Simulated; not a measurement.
ScTe in the antiNiAs structure

Level of theory: DFT, PBE, scalar-relativistic, no spin polarisation; plane waves to 420 eV with PAW datasets, 10×10×6 k-mesh, Gaussian smearing of 0.05 eV. The datasets are the program's generated set soft_2.

```cif
data_structure
_symmetry_space_group_name_H-M 'P6_3/mmc'
_symmetry_Int_Tables_number 194
_cell_length_a 3.9866
_cell_length_b 3.9866
_cell_length_c 7.4970
_cell_angle_alpha 90.000
_cell_angle_beta 90.000
_cell_angle_gamma 120.000
_cell_volume 103.19
loop_
_atom_site_label
_atom_site_type_symbol
_atom_site_symmetry_multiplicity
_atom_site_Wyckoff_symbol
_atom_site_fract_x
_atom_site_fract_y
_atom_site_fract_z
_atom_site_occupancy
Sc1 Sc 2 c 0.33333 0.66667 0.25000 1
Te1 Te 2 a 0.00000 0.00000 0.00000 1
```

The compound is reported in the structure type of the start.

Problem. Which orbitals carry the states at the Fermi level, and how many states are there?

Solution. Within 0.1 eV of it: Sc 3d 90 % (shares among the projected shells; no valence p shell of Sc is among them). The density of states at the Fermi level is about 3.2 states/eV per cell, averaged over 0.3 eV.

Density of states (tetrahedra, averaged over 0.5 eV; states/eV per cell of 4 atoms; energy in eV from the Fermi level; projections on Löwdin-orthogonalised atomic orbitals, summed over sites):

```tsv
E	total	Sc 3d	Te 5p	Sc 4s	Te 5s	Sc 3p
-6.60	0.0	0.0	0.0	0.0	0.0	0.0
-6.10	0.5	0.0	0.4	0.1	0.0	0.0
-5.60	2.2	0.2	1.6	0.3	0.0	0.0
-5.10	3.8	0.5	2.9	0.3	0.1	0.0
-4.60	2.7	0.4	2.1	0.1	0.1	0.0
-4.10	2.6	0.4	1.9	0.1	0.0	0.0
-3.60	3.0	0.6	2.2	0.1	0.0	0.0
-3.10	3.7	0.9	2.7	0.0	0.0	0.0
-2.60	3.8	0.9	2.8	0.0	0.0	0.0
-2.10	1.8	0.5	1.3	0.0	0.0	0.0
-1.60	0.0	0.0	0.0	0.0	0.0	0.0
-1.10	0.4	0.3	0.0	0.0	0.0	0.0
-0.60	1.9	1.5	0.1	0.1	0.0	0.0
-0.10	2.8	2.4	0.1	0.1	0.0	0.0
0.40	3.8	3.4	0.1	0.1	0.0	0.0
0.90	8.5	7.2	0.2	0.6	0.1	0.0
1.40	8.3	7.0	0.4	0.3	0.2	0.0
1.90	9.2	7.2	1.0	0.3	0.3	0.0
2.40	3.6	2.3	0.7	0.2	0.0	0.0
2.90	2.1	1.0	0.5	0.3	0.1	0.0
3.40	2.3	0.7	0.5	0.5	0.1	0.0
3.90	2.1	0.3	0.3	0.5	0.1	0.0
```

A formal count (Sc³⁺, Te²⁻) leaves 1 electron a formula unit beyond the anions' closed shells. It goes into the bands above the anion p states, which fits the metal found.

These numbers lack spin–orbit coupling.

The PBE single point behind this (4 atoms in its input) took 44 s of wall time on 2 threads of Arm Neoverse V1, with a peak memory of 0.62 GiB. The command was `dft run input.yaml --threads 2 --pin off --max-ram 2662MiB --backend cpu --events-out ev --progress --plain --runs-dir out`. The host was shared, and the program was a development build.
